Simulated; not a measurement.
# Tl$_{3}$ReTe$_{4}$ (I-43m) at 2 levels of theory

One geometry, relaxed with PBE; plane waves with PAW potentials, scalar-relativistic. Collinear spin, ending at 0.3 μB a primitive cell. Gaps are the least over mesh and band path; pressure is positive in compression.

```xyz
8
Lattice="-4.1646 4.1646 4.1646 4.1646 -4.1646 4.1646 4.1646 4.1646 -4.1646" Properties=species:S:1:pos:R:3 pbc="T T T"
Tl    4.1646    0.0000    0.0000
Tl    0.0000    4.1646    0.0000
Tl    0.0000    0.0000    4.1646
Re    0.0000    0.0000    0.0000
Te   -1.4661    1.4661    1.4661
Te    1.4661   -1.4661    1.4661
Te    1.4661    1.4661   -1.4661
Te    2.6985    2.6985    2.6985
```

| level | cutoff (eV) | k mesh | gap (eV) | pressure (GPa) | largest moment (μB) |
| --- | --- | --- | --- | --- | --- |
| PBE | 420 | 6×6×6 | 0 | 0.0 | 0.17 |

**Question.** What comes out on the same cell with r2SCAN?

**Answer.**
```csv
level,cutoff (eV),k mesh,gap (eV),pressure (GPa),largest moment (μB)
r2SCAN,500,6×6×6,0,0.0,1.05
```

The state reached may not be the lowest one. Spin-orbit coupling matters for the bands of heavy elements and is left out.

The cell was found from a structure generator's guess, not taken from experiment.

Time and hardware: 4 of the runs behind this (inputs of 8 atoms) took 49 s to 17 min of wall time each, on one thread of Arm Neoverse V1. Of these: PBE cell relaxation (2 runs), 49 s to 7.1 min each; r2SCAN single point, 17 min. This isn't a like-for-like benchmark. The hosts were shared with other jobs. The program was a development build.
